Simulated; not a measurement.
The calculation used DFT PBE, scalar-relativistic, plane waves, PAW. Cutoff 420 eV, Γ-centred meshes of about 0.25 Å⁻¹ or finer for metals and 0.3 Å⁻¹ for insulators (2π included), Gaussian smearing. No spin polarisation.

A search over trial structures of C2N3 gave this relaxed cell.

```
C N
1.0
     7.19245    0.00000    0.00000
    -3.59623    6.22885    0.00000
     0.00000    0.00000    7.85514
C N
4 6
Direct
  0.33333 0.66667 0.08750
  0.33333 0.66667 0.91250
  0.66667 0.33333 0.08750
  0.66667 0.33333 0.91250
  0.00000 0.00000 0.57013
  0.00000 0.00000 0.42987
  0.33333 0.66667 0.23605
  0.33333 0.66667 0.76396
  0.66667 0.33333 0.23605
  0.66667 0.33333 0.76396
```

Wave vectors count in units of this cell's reciprocal vectors.

Problem. Is this structure dynamically stable, and if not, what does it turn into?

Solution. No. The phonons at Γ go imaginary, to 34i cm⁻¹ at q = (0.00, 0.00, 0.00). With atoms moved at random and symmetry off, it falls by 30 meV/atom into C2 (No. 5). Conventional cell: a = 13.221 Å, b = 7.125 Å, c = 7.460 Å, β = 90.1°. C on its first site is surrounded by 1 N at 1.16 Å and 1 C at 1.38 Å; C on its second site is surrounded by 1 N at 1.16 Å and 1 C at 1.38 Å; N on its first site is surrounded by 1 N at 1.10 Å; N on its second site has 1 C at 1.16 Å; 1 more site not described.

```
CELL_PARAMETERS angstrom
6.61074 -3.56241 0.00000
6.61074 3.56241 0.00000
-0.00907 0.00000 7.45995
ATOMIC_POSITIONS crystal
C 0.18958 0.32827 0.31530
C 0.34011 0.19636 0.19078
C 0.80364 0.65989 0.80922
C 0.67173 0.81042 0.68470
N 0.01471 0.02696 0.06399
N 0.97304 0.98529 0.93600
N 0.06243 0.44116 0.42054
N 0.46762 0.08570 0.08486
N 0.91430 0.53238 0.91514
N 0.55884 0.93757 0.57946
```

No dispersion correction is applied, so the spacing and binding between layers, chains or molecules are poorly described.

Wall times, where recorded: PBE cell relaxation (2 runs, 10 atoms), 37 s to 2.8 min each on 1 to 4 threads; PBE phonon run, 6.8 min on 3 threads. They ran on AMD EPYC (Zen 3). Launch command of the longest: `dft run input.yaml --threads 3 --pin off --max-ram 7680MiB --backend cpu --events-out ev --progress --plain --runs-dir out`. Each time covers all that its run computed. The hosts were shared with other jobs. The program was a development build.
